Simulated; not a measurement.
Theory: DFT PBE, scalar-relativistic, plane waves, PAW. Settings: cutoff 420 eV, Γ-centred meshes spaced at most about 0.3 Å⁻¹ (2π included), Gaussian smearing. No spin polarisation.

All energies are static (0 K, no zero-point motion).

Two relaxed structures of ZnCd3Se2S2:

A. Space group P-4m2 (No. 115), tetragonal, a = 4.193 Å, c = 11.946 Å. Zn is surrounded by 4 Se at 2.50 Å; Cd on a site of symmetry 2mm is surrounded by 2 S at 2.57 Å and 2 Se at 2.66 Å; Cd on a site of symmetry -4m2 has 4 S at 2.57 Å; Se is surrounded by 2 Zn at 2.50 Å and 2 Cd at 2.66 Å; S is surrounded by 4 Cd at 2.57 Å.

B. Space group Pmn2_1 (No. 31), orthorhombic, a = 8.423 Å, b = 7.272 Å, c = 6.842 Å. Zn has 2 S at 2.36 Å and 2 Se at 2.49 Å; around Cd on a site of symmetry 1 lie 2 S at 2.57 Å and 2 Se at 2.68 Å; Cd on a site of symmetry m has 2 S at 2.57–2.58 Å and 2 Se at 2.67 Å; Se has 1 Zn at 2.49 Å and 3 Cd at 2.67–2.68 Å; S on its first site is surrounded by 1 Zn at 2.36 Å and 3 Cd at 2.57 Å; 1 more site not described.

Problem. Which form is favoured at zero pressure, and by what margin per atom?

Solution. B is lower, by 12 meV/atom. A has space group P-4m2 (No. 115), 26.3 Å³/atom and a gap of 0.81 eV on its mesh; B has space group Pmn2_1 (No. 31), 26.2 Å³/atom and a gap of 0.93 eV. Both come from invented guesses.

Kohn–Sham gaps at this level usually fall short of measured ones. Cells relaxed within their symmetry can be saddle points.
